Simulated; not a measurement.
Theory: DFT PBE, scalar-relativistic, plane waves, PAW. All cells share a 420 eV cutoff and Γ-centred k meshes spaced about 0.3 Å⁻¹ or finer (0.25 for metals, 2π included). No spin polarisation.

Relaxed forms of Si3Cl2:

Cell 1.

```
CELL_PARAMETERS angstrom
4.60892 -8.24399 0.00000
4.60892 8.24399 0.00000
0.00000 0.00000 5.64990
ATOMIC_POSITIONS crystal
Si 0.28180 0.37947 0.85814
Si 0.71820 0.62053 0.35814
Si 0.62053 0.71820 0.64186
Si 0.37947 0.28180 0.14186
Si 0.56030 0.56030 0.00000
Si 0.43970 0.43970 0.50000
Cl 0.06479 0.38403 0.82380
Cl 0.93521 0.61597 0.32380
Cl 0.61597 0.93521 0.67620
Cl 0.38403 0.06479 0.17620
```

Cell 2.

```
CELL_PARAMETERS angstrom
8.24474 0.00000 0.00000
0.00000 3.73972 0.00000
-3.69887 0.00000 9.36271
ATOMIC_POSITIONS crystal
Si 0.90795 0.75000 0.78413
Si 0.09205 0.25000 0.21587
Si 0.06887 0.75000 0.37467
Si 0.93113 0.25000 0.62533
Si 0.83636 0.75000 0.46151
Si 0.16364 0.25000 0.53849
Cl 0.57628 0.75000 0.32722
Cl 0.42372 0.25000 0.67278
Cl 0.16650 0.75000 0.93867
Cl 0.83350 0.25000 0.06133
```

**Question.** Order them by Kohn–Sham gap, widest first, and say which is lowest in energy.

**Answer.** Gaps on the mesh: 1.40 eV for cell 1, none for cell 2. Lowest in energy is cell 2; cell 1 lies 63 meV/atom higher. The widest gap doesn't belong to the lowest form. Counting Cl atoms around Si (those within 1.25 times the shortest such distance or 1.15 times the sum of covalent radii; a plus sign parts nearer from farther groups; the shortest distance is added where it is long for a bond; a slash parts the counts of unlike sites): cell 1 (C222_1, 42.9 Å³/atom) has Si 1/2+2 from 3.8 Å and Si–Si chains (shortest 2.27 Å); cell 2 (P2_1/m, 28.9 Å³/atom) has Si 1/5+1 from 3.6 Å and Si–Si chains (shortest 2.38 Å).

Gaps are read on each cell's k mesh and can be smaller between its points; Kohn–Sham gaps at this level usually fall short of measured ones, and a small gap can close altogether. Weakly bound directions are ill-defined at this level, which has no dispersion term (C222_1, P2_1/m), and this can change margins and order among such cells. The zero gap of P2_1/m may come from the functional, which often closes small gaps, or the cell may be a true semimetal. With atoms moved at random, cell 1 and cell 2 came back. Some types were kept out of the candidates beforehand, so the set may lack a known form.

Of two of the runs behind this (PBE cell relaxation; inputs of 10 atoms), the shorter took 37 s of wall time and the longer 2 min, on one thread of AMD EPYC 9R45 (Zen 5). Launch command: `dft run input.yaml --threads 1 --pin off --max-ram 2560MiB --backend cpu --events-out ev --progress --plain --runs-dir out`. The hosts were shared with other jobs. The program was a development build.
